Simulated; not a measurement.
Calculation for CdP (FeSe-type layer): DFT, LDA, PAW with the program's default frozen-core files, scalar-relativistic. This run: cell and atoms relaxed in the plane.

The start is a guessed cell of a prototype that needn't be stable.

Command: `dft run input.yaml --threads 2 --pin off --max-ram 5120MiB --backend cpu --events-out ev --progress --plain --runs-dir out` It took 34 s on 2 threads of Arm Neoverse V2, on a shared host, peak memory 0.66 GiB.

```yaml
crystal:
  lattice:
    - [3.9658, 0.0, 0.0]
    - [0.0, 3.9658, 0.0]
    - [0.0, 0.0, 22.0]
  atoms:
    - { symbol: Cd, position: [0.0, 0.0, 0.5] }
    - { symbol: Cd, position: [0.5, 0.5, 0.5] }
    - { symbol: P, position: [0.0, 0.5, 0.5684545455] }
    - { symbol: P, position: [0.5, 0.0, 0.4315454545] }
  periodic: [true, true, false]
kpoints:
  mp_grid: { grid: [9, 9, 1] }
scf:
  occupations: { method: fermi_dirac, width: 0.02 }
hamiltonian:
  xc: lda
  pseudopotentials: { kind: paw }
output:
  forces: true
  stress: true
relax:
  f_tol: 0.01
  max_steps: 60
  cell: {}
```

Output:

```
Warning: crystal.periodic: the lattice vector that does not repeat stood 0.000° off the slab's normal, 22.000 Å along it as the deck builds it. The run solves the slab on a vector along the normal, 29.824 Å long, with every atom where it was (on the deck's vector they left 18.99 Å outside them, and the widest stretch free of ions among them is 1.51 Å). A fractional position that the run reports is one of the run's cell, which starts as this one, and not of the deck's: it goes into a deck with that cell's vectors. The slab on that cell runs as it stands in a deck that lists each atom with its symbol and moment, types crystal.periodic and leaves out crystal.checkpoint, crystal.saddle_side, crystal.structure_sha256, crystal.space_group, crystal.setting, crystal.reduce_to_primitive, crystal.supercell, crystal.defects and each atom's wyckoff. Where those keys changed the vectors of the plane, lay the indices of each lattice_plane and lattice_line anew on these rows. Along the normal they count this vector already. An outside_sphere can name other atoms there (type this run's as sites). In the order of the run's atom list the slab is: crystal.lattice: [[3.9658, 0.0, 0.0], [0.0, 3.9658, 0.0], [0.0, 0.0, 29.824000004]]; position: [0.0, 0.0, 0.36883047205353675]; position: [0.49999999999999994, 0.49999999999999994, 0.36883047205353675]; position: [0.0, 0.49999999999999994, 0.4193267167154873]; position: [0.49999999999999994, 0.0, 0.3183342273915861];
crystal.periodic: the lattice vector that does not repeat stood 0.000° off the slab's normal, 22.000 Å along it as the deck builds it. The run solves the slab on a vector along the normal, 29.824 Å long, with every atom where it was (on the deck's vector they left 18.99 Å outside them, and the widest stretch free of ions among them is 1.51 Å). A fractional position that the run reports is one of the run's cell, which starts as this one, and not of the deck's: it goes into a deck with that cell's vectors. The slab on that cell runs as it stands in a deck that lists each atom with its symbol and moment, types crystal.periodic and leaves out crystal.checkpoint, crystal.saddle_side, crystal.structure_sha256, crystal.space_group, crystal.setting, crystal.reduce_to_primitive, crystal.supercell, crystal.defects and each atom's wyckoff. Where those keys changed the vectors of the plane, lay the indices of each lattice_plane and lattice_line anew on these rows. Along the normal they count this vector already. An outside_sphere can name other atoms there (type this run's as sites). In the order of the run's atom list the slab is: crystal.lattice: [[3.9658, 0.0, 0.0], [0.0, 3.9658, 0.0], [0.0, 0.0, 29.824000004]]; position: [0.0, 0.0, 0.36883047205353675]; position: [0.49999999999999994, 0.49999999999999994, 0.36883047205353675]; position: [0.0, 0.49999999999999994, 0.4193267167154873]; position: [0.49999999999999994, 0.0, 0.3183342273915861];
Engine: dft
Pseudopotentials: kind: paw
Pseudopotential: Cd, paw, valence charge 20, recommended cutoff 420 eV (normal), Cd.paw
Pseudopotential: P, paw, valence charge 5, recommended cutoff 420 eV (normal), P.paw
Functional definition: SPW92
  exchange = slater_x
  correlation = pw_c
Crystal: 4 atoms, lattice volume = 469.059 Å³
Basis set: ecut = 420 eV, 9179 PW (Γ)
Bands: 30, of which v1, the nominal top of the filled ones, is band 25 counted from 1 (24 counted from 0)
Symmetry: 16 space group operations
Space group: P4/nmm (ITA 129), of the structure as read, at distance tolerance 7.8e-5 Å
k-points: 15 of 81
Non-local potential: Cd, projectors of the file, l = 0: 3, l = 1: 2, l = 2: 2, l = 3: 1
Non-local potential: P, projectors of the file, l = 0: 2, l = 1: 2, l = 2: 2
PAW form: soft (Blöchl's): semilocal exchange-correlation on the pseudo side does not see the compensation charge
PAW frozen core: Cd, regenerated for the run's functional, and the local potential with it (the file was generated under x = pbe(κ = 0.804, μ = 0.2195149727645171), c = pbe(β = 0.06672455060314922))
PAW frozen core: P, regenerated for the run's functional, and the local potential with it (the file was generated under x = pbe(κ = 0.804, μ = 0.2195149727645171), c = pbe(β = 0.06672455060314922))
PAW one-centre angular grid: Cd, 590 points (default); XC on 64 Gauss nodes
PAW one-centre angular grid: P, 110 points (default); XC on 64 Gauss nodes
Initial density: superposition of atomic densities (neutral atoms: chi_scale 0, normalization atom), corrected by the library's trained network
Initial wavefunctions: pseudopotential atomic-orbital guess
Functional: x = slater, c = lda
SCF iter   1: F=—  HF=-17684.766062 eV  |F-HF|=—  |Δ(HF+E_count)|=         —  Δρ=4.17e-3  dr2=1.16e-1  ethr=1.77e-3  ⟨swp⟩=19.7  Hψ=4027  notcnv=0
preconditioner: auto → LDOS  [metal: Δε(μ)=0.020 eV  Ē_g=10.828 eV  σ=0.020 eV  W_gap=0.24  n_scr=52 (ndim 8)  ℏωp=10.0 eV  f_vac=0.785  D(μ)=4.04/eV (n_scr^D=10)  β→1.0]
SCF iter   2: F=—  HF=-17684.755912 eV  |F-HF|=—  |Δ(HF+E_count)|=   1.01e-2  Δρ=3.97e-3  dr2=5.90e-2  ethr=2.32e-4  ⟨swp⟩=4.5  Hψ=1374  notcnv=0  defer=4
SCF iter   3: F=—  HF=-17684.738974 eV  |F-HF|=—  |Δ(HF+E_count)|=   1.69e-2  Δρ=7.99e-4  dr2=9.43e-3  ethr=1.18e-4  ⟨swp⟩=3.5  Hψ=1028  notcnv=0  defer=4
SCF iter   4: F=—  HF=-17684.737179 eV  |F-HF|=—  |Δ(HF+E_count)|=   1.80e-3  Δρ=4.57e-4  dr2=1.23e-3  ethr=1.89e-5  ⟨swp⟩=3.5  Hψ=955  notcnv=0  defer=5
SCF iter   5: F=—  HF=-17684.736998 eV  |F-HF|=—  |Δ(HF+E_count)|=   1.81e-4  Δρ=8.78e-5  dr2=3.67e-5  ethr=2.46e-6  ⟨swp⟩=3.1  Hψ=935  notcnv=0  defer=5
SCF iter   6: F=—  HF=-17684.737034 eV  |F-HF|=—  |Δ(HF+E_count)|=   3.60e-5  Δρ=1.78e-5  dr2=2.04e-6  ethr=7.35e-8  ⟨swp⟩=3.3  Hψ=1040  notcnv=0  defer=5
SCF iter   7: F=—  HF=-17684.737036 eV  |F-HF|=—  |Δ(HF+E_count)|=   2.02e-6  Δρ=5.39e-6  dr2=1.92e-7  ethr=4.08e-9  ⟨swp⟩=3.3  Hψ=971  notcnv=0  defer=5
SCF iter   8: F=-17684.737036 eV  HF=-17684.737036 eV  |F-HF|=8.08e-10  |Δ(HF+E_count)|=   4.88e-8  Δρ=1.38e-6  dr2=1.78e-8  ethr=2.00e-10  ⟨swp⟩=7.1  Hψ=2144  notcnv=0
SCF 1 converged in 8 iterations: F = -17684.737036 eV  dr2 = 1.78e-8
  greatest PAW one-centre occupation: 1.000 electrons in one spin orbital (limit 2), on the Cd atom at site 1 (counted from 0), in its partial waves of l = 0
relax step   1: F+E_penalty+E_count = -17684.73703622 eV  Δ(F+E_penalty+E_count) = +0.000e0 eV  max|allowed force component| = 1.224e0 eV/Å  Δτ_max = 0.0000 Å  P = +6.761 N/m  Ω = 469.059 Å³  fix = [c, alpha, beta]  reactions: c +0.000 N/m  (8 SCF iters, dr2 threshold 1.00e-7 eV, accepted)
Crystal: 4 atoms, lattice volume = 508.282 Å³
Basis set: ecut = 420 eV, 9891 PW (Γ)
Initial density: handed on by an earlier stage of this run
Initial wavefunctions: those handed on with the density
iter 1 solved again at ethr=1.41e-4 eV; its pass at ethr=3.10e-3 eV (dr2=7.04e-2 eV) is discarded
SCF iter   1: F=—  HF=-17685.107082 eV  |F-HF|=—  |Δ(HF+E_count)|=         —  Δρ=2.91e-3  dr2=7.22e-2  ethr=1.41e-4  ⟨swp⟩=2.9  Hψ=3636  notcnv=0
preconditioner: auto → LDOS  [metal: Δε(μ)=0.044 eV  Ē_g=10.382 eV  σ=0.020 eV  W_gap=0.49  n_scr=60 (ndim 8)  ℏωp=9.6 eV  f_vac=0.786  D(μ)=3.43/eV (n_scr^D=10)  β→1.0]
SCF iter   2: F=—  HF=-17685.089263 eV  |F-HF|=—  |Δ(HF+E_count)|=   1.78e-2  Δρ=1.78e-3  dr2=1.34e-2  ethr=1.41e-4  ⟨swp⟩=3.2  Hψ=935  notcnv=0
SCF iter   3: F=—  HF=-17685.087106 eV  |F-HF|=—  |Δ(HF+E_count)|=   2.16e-3  Δρ=1.09e-3  dr2=4.96e-3  ethr=2.68e-5  ⟨swp⟩=3.2  Hψ=1300  notcnv=0  defer=4
SCF iter   4: F=—  HF=-17685.085847 eV  |F-HF|=—  |Δ(HF+E_count)|=   1.26e-3  Δρ=4.21e-4  dr2=8.61e-4  ethr=9.91e-6  ⟨swp⟩=2.3  Hψ=769  notcnv=0  defer=4
SCF iter   5: F=—  HF=-17685.085589 eV  |F-HF|=—  |Δ(HF+E_count)|=   2.59e-4  Δρ=1.07e-4  dr2=5.55e-5  ethr=1.72e-6  ⟨swp⟩=3.6  Hψ=1072  notcnv=0  defer=4
[... lines left out ...]
SCF 7 converged in 5 iterations: F = -17685.142121 eV  dr2 = 2.95e-12
relax step   7: F+E_penalty+E_count = -17685.14212093 eV  Δ(F+E_penalty+E_count) = -4.662e-5 eV  max|allowed force component| = 1.360e-3 eV/Å  Δτ_max = 0.0000 Å  P = +0.013 N/m  Ω = 539.882 Å³  fix = [c, alpha, beta]  reactions: c +0.000 N/m  stress off target by 1.35e-2 N/m on what of the cell is left free  SCF on the basis re-selected at this cell (its energy is not comparable with the rows above)  (5 SCF iters)
basis re-selected at this cell: Δ(F+E_penalty+E_count) = -4.662e-5 eV, ΔP = -0.000 N/m vs the last step (what re-selecting the basis moved, of the pressure what is left beyond the Pulay correction that the steps carried, after the strain that the cell walked since its last selection, with what the two solves' SCF thresholds leave and, on support functions, any second-order correction that the steps lacked; it is no measure of the basis error at this ecutwfc). This SCF's stress stands 1.35e-2 N/m from its target on what of the cell is left free (relax.cell.stress_2d_tol is 5.00e-2 N/m) and its largest allowed force component is 1.36e-3 eV/Å (relax.f_tol is 1.00e-2 eV/Å): within both
SCF converged after 5 iterations
Free energy (F): -17685.142121 eV
Harris-Foulkes:  -17685.142121 eV  (|F-HF|=5.75e-10)
Internal energy: -17685.138591 eV  (E = F + TS)
E sigma→0 (E₀):  -17685.140356 eV
Entropy (-TS):   -0.003530 eV (-0.882 meV/atom)
Fermi energy:    -5.763756 eV
--- Per-component energies (eV) ---
  E_band       = -1679.552451
  E_kinetic    = 1147.067597
  E_local      = -88482.271243  (includes V_loc(G=0)·N_el)
  E_nonlocal   = 149.926101
  E_hartree    = 43580.715182
  E_xc         = -471.370844
  E_vxc        = -561.933321  (∫ρ·V_xc dr)
  E_paw        = -8971.517001  (= ΣΔE_a)
  E_vpaw       = -1093.772091  (= ΣTr[D̂ρ^β])
  E_aug_tail   = 0.000029  (compensation charges beyond the density's cutoff)
  E_ewald      = 35360.543747
  E_core_change = 1.767841  (= ΣΔE_core)
  E_smearing   = -0.003530  (= −TS)
  E_closure    = -0.000000  (closes the sum)
  Σ components = -17685.142121   (vs F -17685.142121, Δ=0.00e0)
--- Forces (eV/Å), atoms counted from 1 ---
  atom   1  Cd     0.00000000     0.00000000    -0.00000000
  atom   2  Cd    -0.00000000    -0.00000000    -0.00000000
  atom   3  P      0.00000000     0.00000000    -0.00136021
  atom   4  P     -0.00000000    -0.00000000     0.00136021
  max |Σ_I F_I| component: 5.53e-17 eV/Å
--- 2D stress c σ (N/m, compression-positive) ---
        0.013483      -0.000000       0.000000
       -0.000000       0.013483       0.000000
        0.000000       0.000000       0.000000
  P = ½ c Tr σ = 0.0135 N/m
--- Relaxed structure (5 steps of the walk, 5 accepted, 2 SCFs on fresh bases) ---
  F+E_penalty+E_count = -17685.14212093 eV   max|allowed force component| = 1.360e-3 eV/Å   (the final SCF, on the basis selected at the relaxed cell)
  cell:  # Å, volume = 539.8817 Å³
    - [4.254674632965767, 2.7033035747118844e-34, -1.4696043960727507e-113]
    - [2.7033035747118844e-34, 4.254674632965767, -4.062277266868772e-113]
    - [-1.1051863814199437e-112, -3.054953785449174e-112, 29.824000004]
  atoms:
    - { symbol: Cd, position: [2.3462224926384832e-33, -9.712693249216985e-35, 0.3688304720535368] }
    - { symbol: Cd, position: [0.5, 0.5, 0.3688304720535368] }
    - { symbol: P, position: [-3.3478439774511164e-33, 0.5, 0.41764545801146724] }
    - { symbol: P, position: [0.5, 9.712693249216985e-35, 0.32001548609560626] }
```

Next run, as changes to the input before:

```diff
   lattice:
-    - [3.9658, 0.0, 0.0]
-    - [0.0, 3.9658, 0.0]
-    - [0.0, 0.0, 22.0]
+    - [4.254674633, 0.0, 0.0]
+    - [0.0, 4.254674633, 0.0]
+    - [0.0, 0.0, 18.9117]
   atoms:
-    - { symbol: P, position: [0.0, 0.5, 0.5684545455] }
-    - { symbol: P, position: [0.5, 0.0, 0.4315454545] }
-  periodic: [true, true, false]
+    - { symbol: P, position: [0.0, 0.5, 0.5769818758] }
+    - { symbol: P, position: [0.5, 0.0, 0.4230181242] }
 kpoints:
-  mp_grid: { grid: [9, 9, 1] }
+  mp_grid: { grid: [8, 8, 1] }
+  band_path:
+    path:
+      - [0.0, 0.0, 0.0]
+      - [0.0, 0.5, 0.0]
+      - [0.5, 0.5, 0.0]
+      - [0.0, 0.0, 0.0]
+      - [0.0, 0.0, 0.5]
+      - [0.0, 0.5, 0.5]
+      - [0.5, 0.5, 0.5]
+      - [0.0, 0.0, 0.5]
+      - [0.0, 0.5, 0.0]
+    npoints: 8
 scf:
   stress: true
-relax:
-  f_tol: 0.01
-  max_steps: 60
-  cell: {}
+  eigenvalues: true
+  efg: { contact_densities: true }
+  populations: true
+  write_density: true
+  write_potential: true
+  elf: true
+  volumetric_format: npy
+efield:
+  axis: 3
+  amplitude: 0
+  dipole_correction: true
```

Results part of the output:

```
SCF 1 converged in 7 iterations: F = -17685.138227 eV  dr2 = 6.79e-9
  greatest PAW one-centre occupation: 1.000 electrons in one spin orbital (limit 2), on the Cd atom at site 1 (counted from 0), in its partial waves of l = 0
NSCF: frozen V_eff on 65 k-points
efield: sawtooth ramp at fractional position 0.9500 (kept from the solve that this one continues, or follows in the run), width 0.1000; the density the first Hamiltonian is built on has a dipole p = -0.000 e·Å; the dipole correction subtracts the counter field D = -9.52e-7 V/Å, which shifts the + side's vacuum level by +0.00 eV against the − side's; the planar-averaged density in the ramp window peaks in size at 6.7e-8 e/Å³
WARN: The output density's exchange-correlation potential varies sharply where the density is thin. Do not read a vacuum level from v_tot or v_xc, or from such a field of the output density. On a cell that repeats whose density bears no net charge and no dipole along the vacuum's axis use v_es (v_loc + v_h of the components); under efield.dipole_correction with no amplitude use v_es + v_field, which holds any external_charges[].barrier, or the levels of the report's work_function block, which leave it out; under a non-zero efield.amplitude the vacuum is tilted and has no level; on a cell that repeats and bears such a dipole with no correction it is tilted too, and efield.dipole_correction with no amplitude gives each side of its ramp a level where efield: is served; in a cell that repeats whose density bears a net charge (total_charge, or a fill off its count) it is curved and has none; of a slab under crystal.periodic whose density bears no net charge use v_es, which has a level on each side, short of where the two are joined; of another it falls or rises all the way out and has none; of a slab beside external_charges read slab_vacuum_level instead, which it has where they leave it neutral. The grid or the basis barely resolves most such structure, and the values can differ between equally converged runs; as a rule a tighter scf.convergence.dr2_threshold does not remove it. Where the density itself ripples (under the LDA too) a higher basis.ecutwfc lessens it. The files hold the spikes' plane waves up to the density's cutoff. Files: v_tot_of_output_density and the like, and their columns of v_z.tsv (output.write_potential); v_xc_of_output_density and the like, and their columns of v_comp_z.tsv (output.write_potential_components). Measured: with its Gaussian average of σ = 0.25 Å subtracted twice, the exchange-correlation potential is over 0.1 eV at 72 of the grid points where the equally averaged density (valence and model cores) is under 1e-3 e/Å³, and 0.240 eV at the most among them, at an averaged density of 1.7e-5 e/Å³. The input density's (outcome.potential() and, of a run that writes arrays, v_tot and v_xc) is over 0.1 eV, so measured, at 72 points of its own thin density, 0.239 eV at the most. See output.write_potential in the manual, Limitations
SCF converged after 7 iterations
Free energy (F): -17685.138227 eV
Harris-Foulkes:  -17685.138227 eV  (|F-HF|=8.19e-9)
Internal energy: -17685.133519 eV  (E = F + TS)
[... lines left out ...]
  k-point 2: bands = ["-104.0729", "-104.0704", "-65.2267", "-65.2266", "-65.2055", "-65.2054", "-65.1891", "-65.1854", "-12.6816", "-12.4456", "-10.8978", "-10.5888", "-10.5855", "-10.3345", "-10.3235", "-10.1819", "-9.9640", "-9.9484", "-9.6994", "-9.1207", "-5.3908", "-4.9254", "-3.1433", "-2.2456", "-1.7297", "-1.4310", "0.8000", "1.5002", "3.0433", "3.4815"]
  k-point 14: bands = ["-104.0717", "-104.0717", "-65.2338", "-65.2338", "-65.1986", "-65.1986", "-65.1872", "-65.1872", "-12.2687", "-12.2687", "-10.8545", "-10.8545", "-10.3447", "-10.3447", "-9.9524", "-9.9524", "-9.9176", "-9.9176", "-9.2428", "-9.2428", "-5.7632", "-5.7632", "-3.6127", "-3.6127", "-3.5670", "-3.5670", "2.1922", "2.1922", "2.7908", "2.7908"]
--- Löwdin populations: 4 sites ---
  site symbol       q [e]
     0     Cd     18.7970
     1     Cd     18.7970
     2      P      5.9007
     3      P      5.9007
  spilling = 0.012090 (of n_electrons = 50.000000)
```

Next run (both vectors of the relaxed plane scaled by 0.92), as changes to the input before:

```diff
   lattice:
-    - [4.254674633, 0.0, 0.0]
-    - [0.0, 4.254674633, 0.0]
+    - [3.9143006623, 0.0, 0.0]
+    - [0.0, 3.9143006623, 0.0]
 kpoints:
-  mp_grid: { grid: [8, 8, 1] }
+  mp_grid: { grid: [9, 9, 1] }
   band_path:
   eigenvalues: true
-  efg: { contact_densities: true }
-  populations: true
-  write_density: true
-  write_potential: true
-  elf: true
-  volumetric_format: npy
 efield:
```

Results part of the output:

```
SCF 1 converged in 8 iterations: F = -17684.355772 eV  dr2 = 1.61e-8
  greatest PAW one-centre occupation: 1.000 electrons in one spin orbital (limit 2), on the Cd atom at site 0 (counted from 0), in its partial waves of l = 0
NSCF: frozen V_eff on 65 k-points
efield: sawtooth ramp at fractional position 0.9500 (kept from the solve that this one continues, or follows in the run), width 0.1000; the density the first Hamiltonian is built on has a dipole p = 0.000 e·Å; the dipole correction subtracts the counter field D = 4.25e-8 V/Å, which shifts the + side's vacuum level by -0.00 eV against the − side's; the planar-averaged density in the ramp window peaks in size at 8.6e-8 e/Å³
SCF converged after 8 iterations
Free energy (F): -17684.355772 eV
Harris-Foulkes:  -17684.355772 eV  (|F-HF|=6.50e-9)
Internal energy: -17684.350432 eV  (E = F + TS)
E sigma→0 (E₀):  -17684.353102 eV
Entropy (-TS):   -0.005340 eV (-1.335 meV/atom)
Fermi energy:    -1.322727 eV
Dipole field:    D = -0.000002 V/Å  (p = -0.000003 e·Å, saw-weighted, corrected)
Work function:   Φ+ = 5.7431 eV   Φ− = 5.7430 eV
Levels:          The Fermi level and band energies are counted from a zero that moves with the ramp; work functions are not
--- Per-component energies (eV) ---
  E_band       = -1484.270950
  E_kinetic    = 1158.162027
  E_local      = -40211.427378  (includes V_loc(G=0)·N_el)
  E_nonlocal   = 149.986048
  E_hartree    = 19539.694969
  E_xc         = -477.277422
  E_vxc        = -569.611550  (∫ρ·V_xc dr)
  E_paw        = -8970.171382  (= ΣΔE_a)
  E_vpaw       = -1090.795820  (= ΣTr[D̂ρ^β])
  E_aug_tail   = 0.000027  (compensation charges beyond the density's cutoff)
  E_efield     = 0.000000  (sawtooth field / dipole correction)
  E_vefield    = 0.000000  (∫n·V_field dr)
  E_ewald      = 11124.914838
  E_core_change = 1.767841  (= ΣΔE_core)
  E_smearing   = -0.005340  (= −TS)
  E_closure    = -0.000000  (closes the sum)
  Σ components = -17684.355772   (vs F -17684.355772, Δ=0.00e0)
--- Forces (eV/Å), atoms counted from 1 ---
  atom   1  Cd     0.00000000     0.00000000    -0.00000046
  atom   2  Cd    -0.00000000     0.00000000    -0.00000046
  atom   3  P      0.00000000     0.00000000     2.05100777
  atom   4  P     -0.00000000     0.00000000    -2.05101105
  max |Σ_I F_I| component: 4.20e-6 eV/Å
--- Stress (GPa, compression-positive) ---
        5.611684       0.000000       0.000000
        0.000000       5.611684       0.000000
        0.000000       0.000000       3.302254
  P = ⅓ Tr σ = 4.8419 GPa (48.419 kbar)
--- Band table (eV; the first three rows and the last of 15) ---
  k-point 0: bands = ["-103.9322", "-103.9190", "-65.1383", "-65.1383", "-65.0533", "-65.0533", "-65.0305", "-65.0143", "-13.4964", "-13.0346", "-11.5395", "-10.9176", "-10.9176", "-10.7556", "-9.8891", "-9.8891", "-9.6126", "-9.4699", "-9.4562", "-8.7537", "-4.1644", "-3.1939", "-3.1939", "-1.1496", "-0.1800", "-0.1800", "1.7331", "1.9854", "2.2448", "3.9788"]
  k-point 1: bands = ["-103.9318", "-103.9194", "-65.1358", "-65.1357", "-65.0560", "-65.0559", "-65.0300", "-65.0148", "-13.4177", "-12.9936", "-11.4867", "-10.9134", "-10.8840", "-10.6799", "-10.0985", "-9.9243", "-9.6392", "-9.5067", "-9.1878", "-8.8925", "-4.1917", "-3.8439", "-3.0159", "-1.1214", "-0.7108", "-0.2007", "2.0925", "2.1405", "2.9319", "4.0789"]
  k-point 2: bands = ["-103.9307", "-103.9205", "-65.1287", "-65.1283", "-65.0637", "-65.0633", "-65.0286", "-65.0162", "-13.2113", "-12.8894", "-11.3301", "-10.8322", "-10.7861", "-10.5040", "-10.3306", "-10.0272", "-9.7186", "-9.6493", "-9.2475", "-8.7788", "-5.0491", "-4.3430", "-2.5504", "-1.5073", "-1.1296", "-0.2806", "2.2146", "2.6045", "3.6729", "4.5211"]
  k-point 14: bands = ["-103.9258", "-103.9254", "-65.1469", "-65.1443", "-65.0487", "-65.0461", "-65.0226", "-65.0221", "-12.6288", "-12.6174", "-11.2315", "-11.1614", "-10.3542", "-10.2743", "-9.8231", "-9.7849", "-9.7253", "-9.6843", "-8.9350", "-8.7121", "-5.1492", "-5.1024", "-3.9132", "-3.3830", "-3.2305", "-2.8697", "2.8724", "3.0205", "3.7820", "3.8976"]
```

The PAW files were made under PBE.
